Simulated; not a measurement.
# Calculated 181Ta nuclear quadrupole resonance for Ta₂O₅ under strain

Cell: a structure deposited in the COD, relaxed with PBE at fixed cell and then changed (z stretched by 3 %, ions relaxed).

```
Ta O
1.0
     3.67700    0.00000    0.00000
     0.00000    6.21700    0.00000
     0.00000    0.00000    8.02782
Ta O
4 10
Cartesian
  1.8385 3.1085 4.0139
  1.8385 3.1085 0.0000
  0.0000 0.0000 4.0139
  0.0000 0.0000 0.0000
  3.6727 4.2161 4.0139
  0.0043 2.0009 4.0139
  0.0043 4.2161 0.0000
  3.6727 2.0009 0.0000
  1.8385 3.1085 6.0209
  1.8385 3.1085 2.0070
  1.8385 0.0000 4.0139
  1.8385 0.0000 0.0000
  0.0000 0.0000 6.0209
  0.0000 0.0000 2.0070
```

Sites (sets of like atoms) are named by element and the number of their first atom in this list.

Level of theory: DFT, PBE, plane waves and PAW, scalar-relativistic, 420 eV cutoff, Γ-centred 7×4×3 k-points, Fermi–Dirac smearing 0.02 eV.

181Ta: I = 7/2, Q = 3170 mb (year-2017 value). Static lattice, zero field.

Sites with a gradient: Ta1 (atoms 1, 2; 6 O at 2.01–2.15 Å); Ta3 (atoms 3, 4; 6 O at 1.84–2.01 Å).

(1) The simulated spectrum has lines at 451.7, 552.8, 565.0, 654.9, 888.0, 1017, 1033, 1208 MHz. Sort them into the sets that belong together, and say which site each set most likely comes from.

Results:

(1) For I = 7/2 and η = 0 the lines are |C_Q|/14 times 1, 2 and 3; η shifts the lowest up most. At large η the states mix, and weaker lines appear at sums of the main ones; lines under 5 % of the strongest are left out. Ta1: 552.8, 654.9, 1033, 1208 MHz (|C_Q| = 4926 MHz, η = 0.46). Ta3: 451.7, 565.0, 888.0, 1017 MHz (|C_Q| = 4221 MHz, η = 0.42).

The sites follow from the calculation. Like point charges on the first shell alone (each adding as 1/d³) would give the same order.

This high-symmetry form of Ta2O5 is unstable when cold, to bending of the straight metal–oxygen–metal chains of this idealised model. The symmetry of the cell holds that distortion back, wholly or in part, and it would change the field gradients, the more the larger the distortion. Without spin–orbit coupling the gradients at and beside Ta can be off by some per cent, at some sites by more. With these PAW files V_zz is typically within 2 to 3 % of all-electron values, but misses above 10 % occur on Ta. With a gap of 0.3 eV on this mesh, the gradients can still move by some per cent as the k-mesh gets denser.

The relaxation (2 steps) took 13 s of wall time (50 s of CPU time) and 0.76 GiB at its peak, on 4 threads of Arm Neoverse V1 (aarch64; 8 cores open to the job, memory cap 8.0 GiB, no GPU), a shared host with a load of 0.3 a core.
